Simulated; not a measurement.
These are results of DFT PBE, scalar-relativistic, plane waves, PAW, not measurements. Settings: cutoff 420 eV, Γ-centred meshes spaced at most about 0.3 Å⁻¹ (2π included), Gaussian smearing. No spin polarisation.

All energies are static (0 K, no zero-point motion).

Two relaxed structures of Si3Br:

A.

Space group R-3m:H (No. 166). a = 3.901 Å, b = 3.901 Å, c = 45.501 Å, α = 90.00°, β = 90.00°, γ = 120.00°
```csv
atom,site,symmetry,x,y,z
Si,6c,3m,0.0000,0.0000,0.0773
Si,6c,3m,0.3333,0.6667,0.0607
Si,6c,3m,0.3333,0.6667,0.0086
Br,6c,3m,0.0000,0.0000,0.1267
```

B.

Space group Pmna (No. 53). a = 3.928 Å, b = 17.450 Å, c = 5.811 Å, α = 90.00°, β = 90.00°, γ = 90.00°
| atom | site | symmetry | x | y | z |
| --- | --- | --- | --- | --- | --- |
| Si | 4h | m.. | 0.0000 | 0.2365 | 0.3647 |
| Si | 4h | m.. | 0.0000 | 0.6612 | 0.3688 |
| Si | 4h | m.. | 0.5000 | 0.5540 | 0.8721 |
| Br | 4h | m.. | 0.0000 | 0.1180 | 0.5080 |

Problem. Which form is favoured at zero pressure, and by what margin per atom?

Solution. A is lower, by 52 meV/atom. A has space group R-3m (No. 166), 25.0 Å³/atom and a gap of 0.90 eV on its mesh; B has space group Pmna (No. 53), 24.9 Å³/atom and a gap of 1.03 eV. Counting Si atoms around Br (those within 1.25 times the shortest such distance or 1.15 times the sum of covalent radii), A and B both have Br 1. A and B both hold Si–Si nets. Both come from invented guesses.

No dispersion correction is applied, so the spacing and binding between layers, chains or molecules are poorly described (R-3m, Pmna), and this can change margins and order among such cells. Kohn–Sham gaps at this level usually fall short of measured ones. Cells relaxed within their symmetry can be saddle points.
